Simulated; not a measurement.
Theory: DFT PBE, scalar-relativistic, plane waves, PAW. All cells share a 420 eV cutoff and Γ-centred k meshes spaced at most about 0.3 Å⁻¹ (about 0.25 or finer for metals, 2π included). Spin is collinear in cells that carry moments; the others ran without spin or lost their moments.

These are static total energies at zero pressure.

**Question.** Order these relaxed structures of Ca3CrSe4 by energy, lowest first, with the energy over the lowest of them.
A.
(no moments)
```
Ca Cr Se
1.0
     5.75134    0.00000    0.00000
     0.00000    5.75134    0.00000
     0.00000    0.00000    5.75134
Ca Cr Se
3 1 4
Direct
  0.00000 0.50000 0.50000
  0.50000 0.00000 0.50000
  0.50000 0.50000 0.00000
  0.00000 0.00000 0.00000
  0.50000 0.00000 0.00000
  0.00000 0.50000 0.00000
  0.00000 0.00000 0.50000
  0.50000 0.50000 0.50000
```

B.
(parallel moments up to 3.6 μB)
```
Ca Cr Se
1.0
     4.05193    0.00000    0.00000
    -2.02596    3.50907    0.00000
     0.00000    0.00000   13.86395
Ca Cr Se
3 1 4
Direct
  0.00000 0.00000 0.50000
  0.00000 0.00000 0.23805
  0.00000 0.00000 0.76195
  0.00000 0.00000 0.00000
  0.33333 0.66667 0.89780
  0.33333 0.66667 0.36885
  0.66667 0.33333 0.10220
  0.66667 0.33333 0.63115
```

**Answer.** B (0 meV/atom), A (295 meV/atom). Forms: B P-3m1; A Pm-3m. Counting Se atoms around Ca and Cr (those within 1.25 times the shortest such distance or 1.15 times the sum of covalent radii): B has Ca 6, Cr 6; A has Ca 6, Cr 6. Both come from invented guesses. The lowest form computed is the arrangement of A with parallel moments up to 3.8 μB (Pm-3m), 0.32 eV/atom below it.

No Hubbard U is applied to the 3d shell of Cr. Another magnetic order may lie lower. Cells relaxed within their symmetry can be saddle points. Some structure types and database cells were kept out of the candidates from the start, so a known form may be missing.
